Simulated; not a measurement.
# (11,0) C nanotube: bands by functional and under strain

Wanted: the relaxed geometry and the bands of the (11,0) C nanotube.

Program: an electronic-structure code. Level of theory: DFT PBE, plane waves, PAW; relaxation of a wire's period, in the first sound run; inputs show where later runs differ. Results are calculated unless marked as measured.

### Step 1. Starting point

The cell holds 44 atoms: 44 C. Cell: a = 15.412 Å, b = 15.324 Å, c = 4.260 Å, α = 90.0°, β = 90.0°, γ = 90.0°. Vacuum lies along a and b. The structure's axis is c.

### Step 2. Relaxation of atoms and period

Band widths follow the bond lengths, so the wire is relaxed first. The atoms and the third cell vector are free; the box across stays fixed as vacuum. A Fermi-Dirac smearing is set since the result may be a metal. The pressure printed is a third of the stress's trace over the whole box, vacuum included; only the stress along the axis is relaxed.

The input, input.yaml:

```yaml
crystal:
  lattice:
    - [15.412, 0.0, 0.0]
    - [0.0, 15.324, 0.0]
    - [0.0, 0.0, 4.26]
  atoms:
    - { symbol: C, position: [0.231924367, 0.579167139, 0.0] }
    - { symbol: C, position: [0.231924367, 0.420839522, 0.0] }
    - { symbol: C, position: [0.317033987, 0.712360807, 0.0] }
    - { symbol: C, position: [0.317033987, 0.287645854, 0.0] }
    - { symbol: C, position: [0.460231524, 0.778132477, 0.0] }
    - { symbol: C, position: [0.460231524, 0.221874184, 0.0] }
    - { symbol: C, position: [0.616052772, 0.755600107, 0.0] }
    - { symbol: C, position: [0.616052772, 0.244406554, 0.0] }
    - { symbol: C, position: [0.735025585, 0.651917567, 0.0] }
    - { symbol: C, position: [0.735025585, 0.348089094, 0.0] }
    - { symbol: C, position: [0.779376937, 0.500003331, 0.0] }
    - { symbol: C, position: [0.231924367, 0.579167139, 0.333333333] }
    - { symbol: C, position: [0.231924367, 0.420839522, 0.333333333] }
    - { symbol: C, position: [0.317033987, 0.712360807, 0.333333333] }
    - { symbol: C, position: [0.317033987, 0.287645854, 0.333333333] }
    - { symbol: C, position: [0.460231524, 0.778132477, 0.333333333] }
    - { symbol: C, position: [0.460231524, 0.221874184, 0.333333333] }
    - { symbol: C, position: [0.616052772, 0.755600107, 0.333333333] }
    - { symbol: C, position: [0.616052772, 0.244406554, 0.333333333] }
    - { symbol: C, position: [0.735025585, 0.651917567, 0.333333333] }
    - { symbol: C, position: [0.735025585, 0.348089094, 0.333333333] }
    - { symbol: C, position: [0.779376937, 0.500003331, 0.333333333] }
    - { symbol: C, position: [0.220607319, 0.500003331, 0.5] }
    - { symbol: C, position: [0.26495867, 0.651917567, 0.5] }
    - { symbol: C, position: [0.26495867, 0.348089094, 0.5] }
    - { symbol: C, position: [0.383931484, 0.755600107, 0.5] }
    - { symbol: C, position: [0.383931484, 0.244406554, 0.5] }
    - { symbol: C, position: [0.539752732, 0.778132477, 0.5] }
    - { symbol: C, position: [0.539752732, 0.221874184, 0.5] }
    - { symbol: C, position: [0.682950269, 0.712360807, 0.5] }
    - { symbol: C, position: [0.682950269, 0.287645854, 0.5] }
    - { symbol: C, position: [0.768059889, 0.579167139, 0.5] }
    - { symbol: C, position: [0.768059889, 0.420839522, 0.5] }
    - { symbol: C, position: [0.220607319, 0.500003331, 0.833333333] }
    - { symbol: C, position: [0.26495867, 0.651917567, 0.833333333] }
    - { symbol: C, position: [0.26495867, 0.348089094, 0.833333333] }
    - { symbol: C, position: [0.383931484, 0.755600107, 0.833333333] }
    - { symbol: C, position: [0.383931484, 0.244406554, 0.833333333] }
    - { symbol: C, position: [0.539752732, 0.778132477, 0.833333333] }
    - { symbol: C, position: [0.539752732, 0.221874184, 0.833333333] }
    - { symbol: C, position: [0.682950269, 0.712360807, 0.833333333] }
    - { symbol: C, position: [0.682950269, 0.287645854, 0.833333333] }
    - { symbol: C, position: [0.768059889, 0.579167139, 0.833333333] }
    - { symbol: C, position: [0.768059889, 0.420839522, 0.833333333] }
kpoints:
  mp_grid: { grid: [1, 1, 19] }
scf:
  occupations: { method: fermi_dirac, width: 0.05 }
hamiltonian:
  xc: pbe
relax:
  cell: { fix: [a, b, alpha, beta, gamma] }
  max_steps: 60
```

Launch:

```console
dft run input.yaml --threads 8 --pin off --max-ram 16384MiB --backend cpu --events-out ev --progress --plain --runs-dir out
```

Numbers of over 12 decimals in the logs are rounded to 6 here.

Log:

```text
Engine: dft, aarch64-unknown-linux-gnu
Pseudopotentials: kind: paw
Pseudopotential: C, paw, valence charge 4, recommended cutoff 420 eV (normal), C.paw
Functional definition: PBE
  parameter kappa = 0.804
  parameter beta = 0.066725
  exchange = pbe_x(kappa = kappa, mu = beta*pi^2/3)
  correlation = pbe_c(beta = beta)
Crystal: 44 atoms, lattice volume = 1006.099 Å³
Basis set: ecut = 420 eV, 19587 PW (Γ), exchange–correlation on 216×216×60 points (8 copies of the dense FFT grid, shifted against one another)
Bands: 132, of which v1, the nominal top of the filled ones, is band 88 counted from 1 (87 counted from 0)
Symmetry: 8 space group operations
Space group: Pmma (ITA 51), of the structure as read, at distance tolerance 1.0e-4 Å
k-points: 10 of 19
Non-local potential: C, projectors of the file, l = 0: 2, l = 1: 2, l = 2: 1
PAW form: soft (Blöchl's): semilocal exchange-correlation on the pseudo side does not see the compensation charge
PAW one-centre angular grid: C, 110 points (default); XC on 64 Gauss nodes
Initial density: superposition of atomic densities (neutral atoms: chi_scale 0, normalization atom), corrected by the library's trained network
Initial wavefunctions: pseudopotential atomic-orbital guess
Functional: x = pbe(κ = 0.804, μ = 0.219515), c = pbe(β = 0.066725)
SCF iter   1: F=—  HF=-11036.684997 eV  |F-HF|=—  |Δ(HF+E_count)|=         —  Δρ=2.61e-3  dr2=9.51e-2  ethr=1.77e-3  ⟨swp⟩=12.1  Hψ=8717  notcnv=0  defer=226
preconditioner: auto → Resta (q_TF=auto, 2.040 Å⁻¹)  ε∞=2.2  [insulator: Δε(μ)=0.799 eV  Ē_g=14.393 eV  σ=0.050 eV  W_gap=1.00  n_scr=144 (ndim 8)  ℏωp=15.5 eV  f_vac=0.584  D(μ)=0.00/eV (n_scr^D=0)  ε∞_Penn≈2.2  vacuum switching on, ρ_ref=1.5e-2 e/Å³]
SCF iter   2: F=—  HF=-11036.693225 eV  |F-HF|=—  |Δ(HF+E_count)|=   8.23e-3  Δρ=1.30e-3  dr2=1.19e-2  ethr=5.40e-5  ⟨swp⟩=2.0  Hψ=2067  notcnv=0  defer=321
SCF iter   3: F=—  HF=-11036.699004 eV  |F-HF|=—  |Δ(HF+E_count)|=   5.78e-3  Δρ=4.19e-4  dr2=1.30e-3  ethr=6.78e-6  ⟨swp⟩=2.2  Hψ=1478  notcnv=0  defer=321
SCF iter   4: F=—  HF=-11036.703680 eV  |F-HF|=—  |Δ(HF+E_count)|=   4.68e-3  Δρ=6.09e-5  dr2=3.13e-5  ethr=7.41e-7  ⟨swp⟩=3.0  Hψ=2092  notcnv=0  defer=321
SCF iter   5: F=—  HF=-11036.704195 eV  |F-HF|=—  |Δ(HF+E_count)|=   5.16e-4  Δρ=2.54e-5  dr2=2.50e-5  ethr=1.78e-8  ⟨swp⟩=2.0  Hψ=1909  notcnv=0  defer=323
SCF iter   6: F=—  HF=-11036.704190 eV  |F-HF|=—  |Δ(HF+E_count)|=   5.04e-6  Δρ=7.48e-6  dr2=9.20e-7  ethr=1.42e-8  ⟨swp⟩=2.0  Hψ=1547  notcnv=0  defer=323
SCF iter   7: F=—  HF=-11036.704191 eV  |F-HF|=—  |Δ(HF+E_count)|=   7.46e-7  Δρ=3.46e-6  dr2=2.98e-7  ethr=5.68e-11  ⟨swp⟩=5.0  Hψ=4473  notcnv=0
SCF iter   8: F=-11036.704191 eV  HF=-11036.704191 eV  |F-HF|=2.57e-8  |Δ(HF+E_count)|=   2.69e-7  Δρ=1.05e-6  dr2=7.35e-9  ethr=5.68e-11  ⟨swp⟩=4.0  Hψ=3789  notcnv=0
SCF 1 converged in 8 iterations: F = -11036.704191 eV  dr2 = 7.35e-9
  greatest PAW one-centre occupation: 0.675 electrons in one spin orbital (limit 2), on the C atom at site 39 (counted from 0), in its partial waves of l = 0
relax step   1: F+E_penalty+E_count = -11036.70419128 eV  Δ(F+E_penalty+E_count) = +0.000e0 eV  max|allowed force component| = 2.543e-1 eV/Å  Δτ_max = 0.0000 Å  P = +1.969 GPa  Ω = 1006.099 Å³  fix = [a, b, alpha, beta, gamma]  reactions: a +2.203, b +2.203 GPa  (8 SCF iters, dr2 threshold 1.00e-7 eV, accepted)
Crystal: 44 atoms, lattice volume = 1007.338 Å³
Basis set: ecut = 420 eV, 19619 PW (Γ), exchange–correlation on 216×216×60 points (8 copies of the dense FFT grid, shifted against one another)
Initial density: handed on by an earlier stage of this run
Initial wavefunctions: those handed on with the density
iter 1 solved again at ethr=2.67e-4 eV; its pass at ethr=3.10e-3 eV (dr2=4.70e-1 eV) is discarded
SCF iter   1: F=—  HF=-11036.975285 eV  |F-HF|=—  |Δ(HF+E_count)|=         —  Δρ=7.29e-3  dr2=4.61e-1  ethr=2.67e-4  ⟨swp⟩=6.0  Hψ=5830  notcnv=0  defer=1
preconditioner: auto → Resta (q_TF=auto, 2.040 Å⁻¹)  ε∞=2.2  [insulator: Δε(μ)=0.864 eV  Ē_g=14.184 eV  σ=0.050 eV  W_gap=1.00  n_scr=144 (ndim 8)  ℏωp=15.5 eV  f_vac=0.582  D(μ)=0.00/eV (n_scr^D=0)  ε∞_Penn≈2.2  vacuum switching on, ρ_ref=1.5e-2 e/Å³]
SCF iter   2: F=—  HF=-11036.847062 eV  |F-HF|=—  |Δ(HF+E_count)|=   1.28e-1  Δρ=2.76e-3  dr2=3.34e-2  ethr=2.62e-4  ⟨swp⟩=4.6  Hψ=2553  notcnv=0  defer=31
SCF iter   3: F=—  HF=-11036.840229 eV  |F-HF|=—  |Δ(HF+E_count)|=   6.83e-3  Δρ=9.10e-4  dr2=4.81e-3  ethr=1.90e-5  ⟨swp⟩=2.3  Hψ=1772  notcnv=0  defer=32
SCF iter   4: F=—  HF=-11036.839265 eV  |F-HF|=—  |Δ(HF+E_count)|=   9.64e-4  Δρ=5.84e-5  dr2=2.83e-5  ethr=2.73e-6  ⟨swp⟩=2.1  Hψ=1763  notcnv=0  defer=32
SCF iter   5: F=—  HF=-11036.839741 eV  |F-HF|=—  |Δ(HF+E_count)|=   4.76e-4  Δρ=1.86e-5  dr2=2.09e-5  ethr=2.50e-9  ⟨swp⟩=5.0  Hψ=4693  notcnv=0
SCF iter   6: F=-11036.839736 eV  HF=-11036.839737 eV  |F-HF|=1.72e-6  |Δ(HF+E_count)|=   3.27e-6  Δρ=7.31e-6  dr2=1.99e-6  ethr=2.50e-9  ⟨swp⟩=3.0  Hψ=4290  notcnv=0
SCF 2 converged in 6 iterations: F = -11036.839736 eV  dr2 = 1.99e-6
  greatest PAW one-centre occupation: 0.672 electrons in one spin orbital (limit 2), on the C atom at site 33 (counted from 0), in its partial waves of l = 0
relax step   2: F+E_penalty+E_count = -11036.83973568 eV  Δ(F+E_penalty+E_count) = -1.355e-1 eV  max|allowed force component| = 1.664e-1 eV/Å  Δτ_max = 0.0306 Å  P = +0.627 GPa  Ω = 1007.338 Å³  energy of the carried Pulay correction = -1.615e-3 eV  fix = [a, b, alpha, beta, gamma]  reactions: a +0.680, b +0.680 GPa  (6 SCF iters, dr2 threshold 4.40e-6 eV, accepted)
Crystal: 44 atoms, lattice volume = 1008.404 Å³
Basis set: ecut = 420 eV, 19627 PW (Γ), exchange–correlation on 216×216×60 points (8 copies of the dense FFT grid, shifted against one another)
iter 1 solved again at ethr=4.23e-5 eV; its pass at ethr=3.10e-3 eV (dr2=7.44e-2 eV) is discarded
SCF iter   1: F=—  HF=-11036.880514 eV  |F-HF|=—  |Δ(HF+E_count)|=         —  Δρ=3.01e-3  dr2=7.89e-2  ethr=4.23e-5  ⟨swp⟩=3.2  Hψ=4939  notcnv=0  defer=1
preconditioner: auto → Resta (q_TF=auto, 2.040 Å⁻¹)  ε∞=2.2  [insulator: Δε(μ)=0.904 eV  Ē_g=14.178 eV  σ=0.050 eV  W_gap=1.00  n_scr=144 (ndim 8)  ℏωp=15.5 eV  f_vac=0.581  D(μ)=0.00/eV (n_scr^D=0)  ε∞_Penn≈2.2  vacuum switching on, ρ_ref=1.5e-2 e/Å³]
SCF iter   2: F=—  HF=-11036.858113 eV  |F-HF|=—  |Δ(HF+E_count)|=   2.24e-2  Δρ=1.15e-3  dr2=5.95e-3  ethr=4.23e-5  ⟨swp⟩=2.0  Hψ=2204  notcnv=0
SCF iter   3: F=—  HF=-11036.856808 eV  |F-HF|=—  |Δ(HF+E_count)|=   1.30e-3  Δρ=3.73e-4  dr2=7.86e-4  ethr=3.38e-6  ⟨swp⟩=3.0  Hψ=2052  notcnv=0
[...]
SCF 5 converged in 5 iterations: F = -11036.860336 eV  dr2 = 8.90e-11
  greatest PAW one-centre occupation: 0.671 electrons in one spin orbital (limit 2), on the C atom at site 23 (counted from 0), in its partial waves of l = 0
relax step   5: F+E_penalty+E_count = -11036.86033607 eV  Δ(F+E_penalty+E_count) = -2.675e-3 eV  max|allowed force component| = 1.520e-3 eV/Å  Δτ_max = 0.0000 Å  P = -0.003 GPa  Ω = 1008.444 Å³  fix = [a, b, alpha, beta, gamma]  reactions: a -0.003, b -0.001 GPa  stress off target by 4.52e-3 GPa on what of the cell is left free  SCF on the basis re-selected at this cell (its energy is not comparable with the rows above)  (5 SCF iters)
basis re-selected at this cell: Δ(F+E_penalty+E_count) = -2.675e-3 eV, ΔP = +0.006 GPa vs the last step (what re-selecting the basis moved, of the pressure what is left beyond the Pulay correction that the steps carried, after the strain that the cell walked since its last selection, with what the two solves' SCF thresholds leave and, on support functions, any second-order correction that the steps lacked; it is no m [...]
SCF converged after 5 iterations
Free energy (F): -11036.860336 eV
Harris-Foulkes:  -11036.860336 eV  (|F-HF|=5.29e-10)
Internal energy: -11036.860305 eV  (E = F + TS)
E sigma→0 (E₀):  -11036.860321 eV
Entropy (-TS):   -0.000031 eV (-0.001 meV/atom)
Fermi energy:    0.155656 eV
--- Per-component energies (eV) ---
  E_band       = -1599.771303
  E_kinetic    = 3992.377940
  E_local      = -34530.686992  (includes V_loc(G=0)·N_el)
  E_nonlocal   = 1199.674947
  E_hartree    = 15323.596796
  E_xc         = -2108.431145
  E_vxc        = -2609.998454  (∫ρ·V_xc dr)
  E_paw        = -4370.309415  (= ΣΔE_a)
  E_vpaw       = -298.333351  (= ΣTr[D̂ρ^β])
  E_aug_tail   = 0.000328  (compensation charges beyond the density's cutoff)
  E_ewald      = 9456.917235
  E_smearing   = -0.000031  (= −TS)
  E_closure    = -0.000000  (closes the sum)
  Σ components = -11036.860336   (vs F -11036.860336, Δ=0.00e0)
--- Forces (eV/Å), atoms counted from 1 ---
  atom   1  C     -0.00004761     0.00001434    -0.00135121
  atom   2  C     -0.00004761    -0.00001434    -0.00135121
  atom   3  C      0.00003933     0.00006241    -0.00137572
  atom   4  C      0.00003933    -0.00006241    -0.00137572
  atom   5  C      0.00004219     0.00005489    -0.00142934
  atom   6  C      0.00004219    -0.00005489    -0.00142934
  atom   7  C     -0.00003318     0.00006068    -0.00152032
  atom   8  C     -0.00003318    -0.00006068    -0.00152032
  atom   9  C     -0.00000536     0.00009897    -0.00140162
  atom  10  C     -0.00000536    -0.00009897    -0.00140162
  atom  11  C      0.00002692     0.00000000    -0.00136843
  atom  12  C     -0.00004761     0.00001434     0.00135121
  atom  13  C     -0.00004761    -0.00001434     0.00135121
  atom  14  C      0.00003933     0.00006241     0.00137572
  atom  15  C      0.00003933    -0.00006241     0.00137572
  atom  16  C      0.00004219     0.00005489     0.00142934
  atom  17  C      0.00004219    -0.00005489     0.00142934
  atom  18  C     -0.00003318     0.00006068     0.00152032
  atom  19  C     -0.00003318    -0.00006068     0.00152032
  atom  20  C     -0.00000536     0.00009897     0.00140162
  atom  21  C     -0.00000536    -0.00009897     0.00140162
  atom  22  C      0.00002692    -0.00000000     0.00136843
  atom  23  C     -0.00002692    -0.00000000    -0.00136843
  atom  24  C      0.00000536     0.00009897    -0.00140162
  atom  25  C      0.00000536    -0.00009897    -0.00140162
  atom  26  C      0.00003318     0.00006068    -0.00152032
  atom  27  C      0.00003318    -0.00006068    -0.00152032
  atom  28  C     -0.00004219     0.00005489    -0.00142934
  atom  29  C     -0.00004219    -0.00005489    -0.00142934
  atom  30  C     -0.00003933     0.00006241    -0.00137572
  atom  31  C     -0.00003933    -0.00006241    -0.00137572
  atom  32  C      0.00004761     0.00001434    -0.00135121
  atom  33  C      0.00004761    -0.00001434    -0.00135121
  atom  34  C     -0.00002692    -0.00000000     0.00136843
  atom  35  C      0.00000536     0.00009897     0.00140162
  atom  36  C      0.00000536    -0.00009897     0.00140162
  atom  37  C      0.00003318     0.00006068     0.00152032
  atom  38  C      0.00003318    -0.00006068     0.00152032
  atom  39  C     -0.00004219     0.00005489     0.00142934
  atom  40  C     -0.00004219    -0.00005489     0.00142934
  atom  41  C     -0.00003933     0.00006241     0.00137572
  atom  42  C     -0.00003933    -0.00006241     0.00137572
  atom  43  C      0.00004761     0.00001434     0.00135121
  atom  44  C      0.00004761    -0.00001434     0.00135121
  max |Σ_I F_I| component: 2.60e-18 eV/Å
--- Stress (GPa, compression-positive) ---
       -0.002667       0.000000       0.000000
        0.000000      -0.000675      -0.000000
        0.000000      -0.000000      -0.004519
  P = ⅓ Tr σ = -0.0026 GPa (-0.026 kbar)
--- Relaxed structure (4 steps of the walk, 4 accepted, 1 SCFs on fresh bases) ---
  F+E_penalty+E_count = -11036.86033607 eV   max|allowed force component| = 1.520e-3 eV/Å   (the final SCF, on the basis selected at the relaxed cell)
  cell:  # Å, volume = 1008.4439 Å³
    - [15.412, 0.0, 0.0]
    - [0.0, 15.324, 0.0]
    - [0.0, 0.0, 4.269929]
  atoms:
    - { symbol: C, position: [0.229233, 0.579958, 0.000342813] }
    - { symbol: C, position: [0.229233, 0.420042, 0.000342813] }
    - { symbol: C, position: [0.315206, 0.714482, 0.000341842] }
    - { symbol: C, position: [0.315206, 0.285518, 0.000341842] }
    - { symbol: C, position: [0.459840, 0.780916, 0.000343046] }
    - { symbol: C, position: [0.459840, 0.219084, 0.000343046] }
    - { symbol: C, position: [0.617225, 0.758155, 0.000342546] }
    - { symbol: C, position: [0.617225, 0.241845, 0.000342546] }
    - { symbol: C, position: [0.737396, 0.653436, 0.000343469] }
    - { symbol: C, position: [0.737396, 0.346564, 0.000343469] }
    - { symbol: C, position: [0.782199, 0.5, 0.00034201] }
    - { symbol: C, position: [0.229233, 0.579958, 0.332991] }
    - { symbol: C, position: [0.229233, 0.420042, 0.332991] }
    - { symbol: C, position: [0.315206, 0.714482, 0.332991] }
    - { symbol: C, position: [0.315206, 0.285518, 0.332991] }
    - { symbol: C, position: [0.459840, 0.780916, 0.332990] }
    - { symbol: C, position: [0.459840, 0.219084, 0.332990] }
    - { symbol: C, position: [0.617225, 0.758155, 0.332991] }
    - { symbol: C, position: [0.617225, 0.241845, 0.332991] }
    - { symbol: C, position: [0.737396, 0.653436, 0.332990] }
    - { symbol: C, position: [0.737396, 0.346564, 0.332990] }
    - { symbol: C, position: [0.782199, 0.5, 0.332991] }
    - { symbol: C, position: [0.217801, 0.5, 0.500342] }
    - { symbol: C, position: [0.262604, 0.653436, 0.500343] }
    - { symbol: C, position: [0.262604, 0.346564, 0.500343] }
    - { symbol: C, position: [0.382775, 0.758155, 0.500343] }
    - { symbol: C, position: [0.382775, 0.241845, 0.500343] }
    - { symbol: C, position: [0.540160, 0.780916, 0.500343] }
    - { symbol: C, position: [0.540160, 0.219084, 0.500343] }
    - { symbol: C, position: [0.684794, 0.714482, 0.500342] }
    - { symbol: C, position: [0.684794, 0.285518, 0.500342] }
    - { symbol: C, position: [0.770767, 0.579958, 0.500343] }
    - { symbol: C, position: [0.770767, 0.420042, 0.500343] }
    - { symbol: C, position: [0.217801, 0.5, 0.832991] }
    - { symbol: C, position: [0.262604, 0.653436, 0.832990] }
    - { symbol: C, position: [0.262604, 0.346564, 0.832990] }
    - { symbol: C, position: [0.382775, 0.758155, 0.832991] }
    - { symbol: C, position: [0.382775, 0.241845, 0.832991] }
    - { symbol: C, position: [0.540160, 0.780916, 0.832990] }
    - { symbol: C, position: [0.540160, 0.219084, 0.832990] }
    - { symbol: C, position: [0.684794, 0.714482, 0.832991] }
    - { symbol: C, position: [0.684794, 0.285518, 0.832991] }
    - { symbol: C, position: [0.770767, 0.579958, 0.832991] }
    - { symbol: C, position: [0.770767, 0.420042, 0.832991] }
```

The job ended after 84 s (8 threads of Arm Neoverse V1, shared host; peak memory 5.9 GiB; 11 min of CPU time).

Relaxation path:

```csv
step,energy less that of the first step (eV),largest force component (eV/Å),pressure (GPa),volume (Å³)
1,0.0000,0.2543,1.97,1006.10
2,-0.1355,0.1664,0.63,1007.34
3,-0.1529,0.0551,0.00,1008.40
4,-0.1535,0.0014,-0.01,1008.44
5*,-0.1561,0.0015,0.00,1008.44
```

Relaxation steps marked * repeat the geometry before them on a plane-wave basis chosen anew for their cell, so energy and pressure can jump there.

Forces are held to the 8 operations that the run works with; a distortion that breaks them can't arise in this run.

```csv
cell as run,before,after,change
c (Å),4.260,4.270,+0.2 %
```

The atoms that moved most (Å, along periodic axes as changes of fractional coordinates times the final cell, across vacuum about the mean position):

```
atom      dx      dy      dz  length
 C23  -0.043   0.000   0.001   0.043
 C34  -0.043   0.000  -0.001   0.043
 C22   0.043   0.000  -0.001   0.043
 C11   0.043   0.000   0.001   0.043
 C12  -0.042   0.012  -0.001   0.043
  C1  -0.042   0.012   0.001   0.043
 C13  -0.042  -0.012  -0.001   0.043
  C2  -0.042  -0.012   0.001   0.043
```

Numbers from this step:

```
cell length along the wire : 4.270 Å
```

The cell's length comes to 4.270 Å with spin left out.

[end of part 1 of 4]

[Logs are printed without paths, hosts, clocks, repeated set-up lines and the standing remarks that a program may print on its own settings, such as how far it seeks lower states.]

[Hosts, paths, dates, database ids (printed as entryN), source tags and the programs' standing remarks are cut or masked in the printed files.]
